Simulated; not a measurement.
**Mn, hcp: geometry optimisation**

These are results of an electronic-structure code, DFT, PBEsol, plane waves (420 eV) with PAW, scalar-relativistic, not measurements. (PAW data from PBE, frozen cores regenerated.)

k-point mesh 14×14×8, Fermi-Dirac smearing 0.05 eV, starting moments 3.00 ×2 μB. Cell and atoms relax.

Starting structure:

```yaml
crystal:
  lattice:
    - [2.5517868831, 0.0, 0.0]
    - [-1.2758934415, 2.2099122658, 0.0]
    - [0.0, 0.0, 4.1670679801]
  atoms:
    - { symbol: Mn, position: [0.3333333333, 0.6666666667, 0.25], spin: 3.0 }
    - { symbol: Mn, position: [0.6666666667, 0.3333333333, 0.75], spin: 3.0 }
hamiltonian:
  xc: pbesol
  pseudopotentials:
    kind: paw
    paw:
      Mn: "pseudopotentials/Mn.paw"
basis:
  ecutwfc: 420
  fft_grid_basis: typed
kpoints:
  mp_grid: { grid: [14, 14, 8], shift: [0, 0, 0] }
magnetization:
  spin_polarized: true
scf:
  occupations: { method: fermi_dirac, width: 0.05 }
relax:
  max_steps: 60
  f_tol: 0.01
  cell: {}
```

Task: What cell does the relaxation end in?

Result: P6_3/mmc with a = 2.451 Å, c = 3.965 Å (c/a = 1.618); 10.32 Å³ per atom against 11.75 at the start (-12.2 %).

Task: How much energy does the relaxation gain?

Result: 152.4 meV per atom.

Path of the relaxation (the plane waves are chosen anew near the end, which can shift the energy a little):

| step | E − E(final) (meV/atom) | V (Å³/atom) | P (GPa) | max force (eV/Å) |
| --- | --- | --- | --- | --- |
| 0 | 152.40 | 11.750 | -30.21 | 0.000 |
| 1 | 5.96 | 10.578 | -7.27 | 0.000 |
| 2 | 0.13 | 10.252 | 2.02 | 0.000 |
| 3 | -0.27 | 10.321 | -0.08 | 0.000 |
| 4 | -0.27 | 10.318 | 0.00 | 0.000 |
| 5 | 0.00 | 10.318 | 0.01 | 0.000 |

Task: Which magnetic state does it end in?

Result: non-magnetic.

The PBEsol relaxation behind this (2 atoms in its input) took 22 s (wall time) on 2 threads (processor not recorded). The program was a development build.
